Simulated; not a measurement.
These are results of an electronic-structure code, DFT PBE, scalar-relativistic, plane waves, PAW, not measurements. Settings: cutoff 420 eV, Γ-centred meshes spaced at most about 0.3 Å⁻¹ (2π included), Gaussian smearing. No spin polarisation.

These are static total energies at zero pressure.

Compare these two cells of CdSe, each relaxed at this level.

A.

```yaml
crystal:
  lattice:
    - [0.00000, 3.09742, 3.09742]
    - [3.09742, 0.00000, 3.09742]
    - [3.09742, 3.09742, 0.00000]
  atoms:
    - { symbol: Cd, position: [0.00000, 0.00000, 0.00000] }
    - { symbol: Se, position: [0.75000, 0.75000, 0.75000] }
```

B.

```yaml
crystal:
  lattice:
    - [-4.22996, 4.22996, 4.22996]
    - [4.22996, -4.22996, 4.22996]
    - [4.22996, 4.22996, -4.22996]
  atoms:
    - { symbol: Cd, position: [0.31824, 0.31824, 0.31824] }
    - { symbol: Cd, position: [0.00000, 0.00000, 0.68176] }
    - { symbol: Cd, position: [0.00000, 0.68176, 0.00000] }
    - { symbol: Cd, position: [0.68176, 0.00000, 0.00000] }
    - { symbol: Se, position: [0.67266, 0.67266, 0.67266] }
    - { symbol: Se, position: [0.00000, 0.00000, 0.32734] }
    - { symbol: Se, position: [0.00000, 0.32734, 0.00000] }
    - { symbol: Se, position: [0.32734, 0.00000, 0.00000] }
```

Question: Which form is favoured at zero pressure, and by what margin per atom?

Answer: A is lower, by 116 meV/atom. A has the zinc blende type, space group F-43m (No. 216), 29.7 Å³/atom and a gap of 0.49 eV on its mesh; B has space group I-43m (No. 217), 37.8 Å³/atom and a gap of 0.92 eV. Counting Se atoms around Cd (those within 1.25 times the shortest such distance or 1.15 times the sum of covalent radii), A and B both have Cd 4. The denser one is the lower, and pressure would at first widen the difference. Origin: A, reached from a Materials Project cell, among other starts; B, invented. Shaken at random and relaxed again, A came back. Shaken at random and relaxed again, B came back. Checks on A: no imaginary mode at Γ (other wave vectors untested).

Kohn–Sham gaps at this level usually fall short of measured ones.
